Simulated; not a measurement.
# Zr: eigenvalues along the path

```xyz
1
Lattice="-1.7874 1.7874 1.7874 1.7874 -1.7874 1.7874 1.7874 1.7874 -1.7874" Properties=species:S:1:pos:R:3 pbc="T T T"
Zr    0.0000    0.0000    0.0000
```

The structure comes from a relaxation in the same program, started in the bcc type, and has space group Im-3m. Whether it is a known phase or the ground state wasn't checked.

These are results of an electronic-structure code, DFT, r2SCAN, all-electron LAPW, scalar-relativistic, not measurements.

Numerical set-up: a Γ-centred 16×16×16 k mesh, Fermi–Dirac smearing of 0.05 eV, basis error target 0.25 meV/atom, no spin polarisation.

Path points, in fractions of the reciprocal vectors: Γ (0.000, 0.000, 0.000), H (0.500, -0.500, 0.500), N (0.000, 0.000, 0.500), P (0.250, 0.250, 0.250). Levels in eV from the Fermi level; bands 13 to 16, counted from the lowest band of the run. The gap is zero.

```
# k(1/Å) point b13 b14 b15 b16
0.000 Γ -5.73 1.32 1.32 1.32
0.352 - -5.03 1.21 1.21 1.65
0.703 - -3.31 0.67 1.32 1.32
1.055 - -1.94 -1.19 2.19 2.19
1.406 - -2.39 -2.31 4.01 4.01
1.758 H -2.80 -2.80 6.03 6.03
2.006 - -2.58 -2.53 4.44 4.52
2.255 - -2.12 -1.77 2.40 2.69
2.503 - -2.11 -0.61 0.77 2.19
2.752 - -2.68 -0.28 0.75 3.16
3.000 N -2.97 -0.64 1.58 3.93
3.249 - -2.98 -0.49 0.97 3.91
3.498 - -3.39 -0.08 0.38 3.61
3.746 - -4.43 0.51 0.74 2.66
3.995 - -5.37 1.08 1.21 1.67
4.243 Γ -5.73 1.32 1.32 1.32
4.548 - -5.20 1.00 1.00 1.93
4.852 - -3.84 0.16 0.16 3.72
5.156 - -2.13 -0.56 -0.56 4.20
5.461 - -0.78 -0.78 -0.73 4.61
5.765 P -0.58 -0.58 -0.58 4.76
6.070 - -1.27 -0.37 -0.37 4.57
6.374 - -1.12 -0.65 -0.65 4.23
6.679 - -1.54 -1.54 0.50 4.44
6.983 - -2.44 -2.44 3.39 5.27
7.287 H -2.80 -2.80 6.03 6.03
8.810 P -0.58 -0.58 -0.58 4.76
8.985 - -0.88 -0.78 -0.22 4.66
9.161 - -1.55 -0.83 0.28 4.43
9.337 - -2.27 -0.77 0.86 4.18
9.513 - -2.79 -0.68 1.36 4.00
9.688 N -2.97 -0.64 1.58 3.93
```

Time and hardware: the run behind this took 15 s (wall time) on one thread of Arm Neoverse V1, with a peak memory of 0.38 GiB. Command: `dft run input.yaml --threads 1 --pin off --max-ram 2048MiB --backend cpu --events-out ev --progress --plain --runs-dir out`. The host was shared with other jobs. The program was a development build.
